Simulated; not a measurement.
# What DFT gives for SrCl₂

```yaml
crystal:
  lattice:
    - [7.13964, 0.00000, 0.00000]
    - [0.00000, 6.42362, 0.00000]
    - [0.00000, 0.00000, 3.75260]
  atoms:
    - { symbol: Sr, position: [0.00000, 0.00000, 0.00000] }
    - { symbol: Sr, position: [0.50000, 0.50000, 0.50000] }
    - { symbol: Cl, position: [0.35900, 0.27000, 0.00000] }
    - { symbol: Cl, position: [0.64100, 0.73000, 0.00000] }
    - { symbol: Cl, position: [0.85900, 0.23000, 0.50000] }
    - { symbol: Cl, position: [0.14100, 0.77000, 0.50000] }
```

The numbers come from plane-wave PAW DFT: r2SCAN, no spin polarisation, 500 eV, 4×4×7 Γ-centred k points, gaussian occupations (width 0.0177 eV). Nothing was relaxed.

Q: Is the cell too large or too small?

A: The pressure is 10.8 GPa (compression positive), so with the atoms held at these fractions the cell would first expand; the forces are large, so a full relaxation may end otherwise. The principal stresses 3.1, 9.2, 20.1 GPa differ, so its shape would change too.

Q: What is the formation energy?

A: -2.48 eV an atom against the elements' usual phases (free molecules for gases, crystals otherwise, with no correction for O₂ or N₂), so it is bound against them; other compounds may still compete. Relaxing would lower it.

Q: How is the charge shared?

A: Bader charges in e: Sr +1.58, Cl -0.79. In the mean Sr gives up most and Cl takes most.

Q: Describe some of the short contacts.

A: Sr–Cl at 2.59 Å: least valence density 0.33 e/Å³ and ELF 0.16 there, a closed-shell (ionic or weak) contact. Both are smooth PAW fields, read partly inside the augmentation spheres.

Q: Metal or insulator? Give the gap.

A: The gap is 6.41 eV, direct at the points sampled.

Origin: a known structure type with other elements, at an estimated volume, so it need not be a known compound. Caveats: atoms or cell far from equilibrium.

The run behind this (6 atoms in its input) took 51 s of wall time on one thread (processor not recorded). The program was a development build.
